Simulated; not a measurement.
## Is this Sc₃W stable against decomposition?

Theory: DFT PBE, scalar-relativistic, plane waves, PAW. All cells share a 420 eV cutoff and Γ-centred k meshes spaced at most about 0.3 Å⁻¹ (about 0.25 or finer for metals, 2π included). No spin polarisation.

Formation energies are uncorrected and refer to the elements' standard structures at the same level.

All energies are static (0 K, no zero-point motion). Spin–orbit coupling, which can matter for W, is left out.

The competitors are the elements and 1 reference phase of this chemical system (from databases or known types: Sc2W), relaxed at the same level; other known phases may be missing.

The candidate was reached from: LuAg3 type (Fm-3m).

```yaml
crystal:
  lattice:
    - [0.00000, 3.44294, 3.44294]
    - [3.44294, 0.00000, 3.44294]
    - [3.44294, 3.44294, 0.00000]
  atoms:
    - { symbol: Sc, position: [0.25000, 0.25000, 0.25000] }
    - { symbol: Sc, position: [0.75000, 0.75000, 0.75000] }
    - { symbol: Sc, position: [0.50000, 0.50000, 0.50000] }
    - { symbol: W, position: [0.00000, 0.00000, 0.00000] }
```

**Question.** Where does it stand against these competitors?

**Answer.** Not stable. Its formation energy is 0.298 eV/atom. The lowest competing mixture at this composition is this:

| phase | space group | source | share of atoms | ΔE_f (eV/atom) |
| --- | --- | --- | --- | --- |
| Sc | - | element | 0.7500 | 0.000 |
| W | - | element | 0.2500 | 0.000 |

The mixture lies at 0.000 eV/atom, and the candidate lies 0.30 eV/atom above it. The candidate matches no cell in the subsets of the Crystallography Open Database and the Materials Project at hand. A phase this far over the hull is unlikely to be made. It has the BiF3 (D0_3) type.
